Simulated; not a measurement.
CrBrO: single run

The command:

```bash
dft run input.yaml --threads 1 --pin off --max-ram 2560MiB --backend cpu --events-out ev --progress --plain --runs-dir out
```

The input file (plane waves):

```yaml
crystal:
  lattice:
    - [3.737384, -0.060563, 0.017486]
    - [-0.05067, 3.213103, -0.033698]
    - [0.037841, -0.087163, 8.443263]
  atoms:
    - { symbol: Cr, position: [0.232429, 0.234962, 0.105718], spin: 2.3 }
    - { symbol: Cr, position: [0.746973, 0.738523, 0.895973], spin: 2.4 }
    - { symbol: O, position: [0.241861, 0.76601, 0.967237] }
    - { symbol: O, position: [0.744549, 0.250352, 0.045748] }
    - { symbol: Br, position: [0.257444, 0.761736, 0.312552] }
    - { symbol: Br, position: [0.742149, 0.246592, 0.683414] }
kpoints:
  mp_grid: { grid: [5, 6, 2], shift: [0.5, 0.0, 0.0] }
magnetization:
  spin_polarized: true
scf:
  occupations: { method: fermi_dirac, width: 0.0469 }
hamiltonian:
  pseudopotentials: { kind: paw }
  xc: r2scan
basis:
  ecutwfc: "250 eV"
output:
  forces: true
  stress: true
  eigenvalues: true
```

Origin of the cell: a strained cell with displaced atoms, so it need not be a known compound.

Output (shortened):

```
Warning: basis.ecutwfc = 250 eV is below the records' recommended 500 eV, and the density's cutoff is lower with it unless basis.ecutrho_ratio is high enough to keep the records' density cuto […]
Pseudopotentials: kind: paw
Pseudopotential: Cr, paw, valence charge 14, recommended cutoff 500 eV (meta_gga), Cr.paw
Pseudopotential: O, paw, valence charge 6, recommended cutoff 500 eV (meta_gga), O.paw
Pseudopotential: Br, paw, valence charge 7, recommended cutoff 500 eV (meta_gga), Br.paw
Functional definition: r2SCAN
  exchange = r2scan_x(k0 = k0, k1 = k1, a1 = a1)
  correlation = r2scan_c
Crystal: 6 atoms, lattice volume = 101.353 Å³
Basis set: ecut = 250 eV, 915 PW (Γ), exchange–correlation on 80×72×180 points (64 copies of the dense FFT grid, shifted against one another)
Bands: 36, of which v1, the nominal top of the filled ones, is band 27 counted from 1 (26 counted from 0)
[… 14 lines left out …]
Initial density: superposition of atomic densities (chi_scale 0.1, normalization cell, long waves kept (reshape's long-wave potential 0.08 eV rms))
Starting moments: Σ|m| = 4.7 μB on 2 of 6 sites
Functional: x = r2scan, c = r2scan; τ floored in thin density (d = 2e-4 eV/Å³)
SCF iter   1: F=—  HF=-13485.448748 eV  Δρ=5.19e-2  dr2=1.79e0  dr2_τ=1.06e-1  dr2_m=1.32e0  M=5.805 μB ∫|m|=5.837 μB
SCF iter   2: F=—  HF=-13485.767506 eV  Δρ=2.20e-2  dr2=1.01e0  dr2_τ=2.53e-2  dr2_m=5.38e-2  M=6.000 μB ∫|m|=6.051 μB  defer=70  κ⁻¹=1.0e0(r=1)
SCF iter   3: F=—  HF=-13485.891975 eV  Δρ=1.34e-2  dr2=4.44e-1  dr2_τ=1.06e-2  dr2_m=1.75e-3  M=6.000 μB ∫|m|=6.078 μB  defer=70  κ⁻¹=8.4e-2(r=2)
SCF iter   4: F=—  HF=-13486.243042 eV  Δρ=5.65e-3  dr2=6.79e-2  dr2_τ=1.41e-3  dr2_m=2.93e-3  M=6.000 μB ∫|m|=6.133 μB  defer=72  κ⁻¹=1.6e-2(r=3)
[… 14 lines left out …]
SCF iter  19: F=—  HF=-13486.290100 eV  Δρ=1.35e-5  dr2=6.18e-7  dr2_τ=1.18e-8  dr2_m=1.36e-9  M=6.000 μB ∫|m|=6.196 μB  defer=76  κ⁻¹=1.0e0(r=1)
SCF iter  20: F=—  HF=-13486.290100 eV  Δρ=1.01e-5  dr2=3.39e-7  dr2_τ=7.34e-9  dr2_m=8.46e-10  M=6.000 μB ∫|m|=6.196 μB  defer=76  κ⁻¹=2.1e-1(r=2)
SCF iter  21: F=—  HF=-13486.290100 eV  Δρ=4.07e-6  dr2=6.62e-8  dr2_τ=4.17e-10  dr2_m=8.75e-10  M=6.000 μB ∫|m|=6.196 μB  defer=76  κ⁻¹=1.9e-2(r=3)
SCF iter  22: F=-13486.290100 eV  HF=-13486.290100 eV  Δρ=1.67e-6  dr2=1.62e-8  dr2_τ=2.06e-10  dr2_m=3.40e-11  M=6.000 μB ∫|m|=6.196 μB
SCF 1 converged in 22 iterations: F = -13486.290100 eV  dr2 = 1.62e-8
this state was not tested for a lower state beside it, because the mixer in use, unlike msr1, does not test its closes by its own steps (another_mixer; see scf.mixing.algorithm and scf.lower_state_search)
SCF converged after 22 iterations
Magnetization: 6.0000 μB (30.0000 up, 24.0000 down)
Absolute magnetization: 6.1939 μB (∫|ρ↑−ρ↓|, with the PAW one-centre terms)
Spin contamination: 0.0477 ħ² per cell (⟨S²⟩ above its minimum at these occupations)
Per-site moments (μB) at R_I (Å): [(2.322575, 0.779266), (2.429609, 0.804102), (0.024588, 0.779266), (0.015688, 0.783600), (0.005750, 0.966937), (0.002671, 0.976260)]
[… 25 lines left out …]
  atom   2  Cr    -0.267044     0.709061     2.247000
  atom   3  O      0.104282    -1.526659    -1.854582
  atom   4  O     -0.672862    -0.044512    -0.217051
  atom   5  Br    -0.085634    -0.166611     1.357409
  atom   6  Br     0.044979    -0.386931    -0.630069
  max |Σ_I F_I| component: 2.60e-4 eV/Å
--- Stress (GPa, compression-positive) ---
        4.675256       1.930257       0.591474
        1.930271       7.467690       2.740444
        0.591483       2.740445       4.842662
  P = ⅓ Tr σ = 5.6619 GPa (56.619 kbar)
```

Caveats: one start, so the magnetic state may not be the lowest; settings drawn outside the advised range, so the result may not be the system's; the cutoff lies below the datasets' advice.

It ran for 23 s on 1 thread of Intel(R) Xeon(R) 6975P-C (Granite Rapids) (shared host), peak memory 0.5 GiB, from the program's own first density.
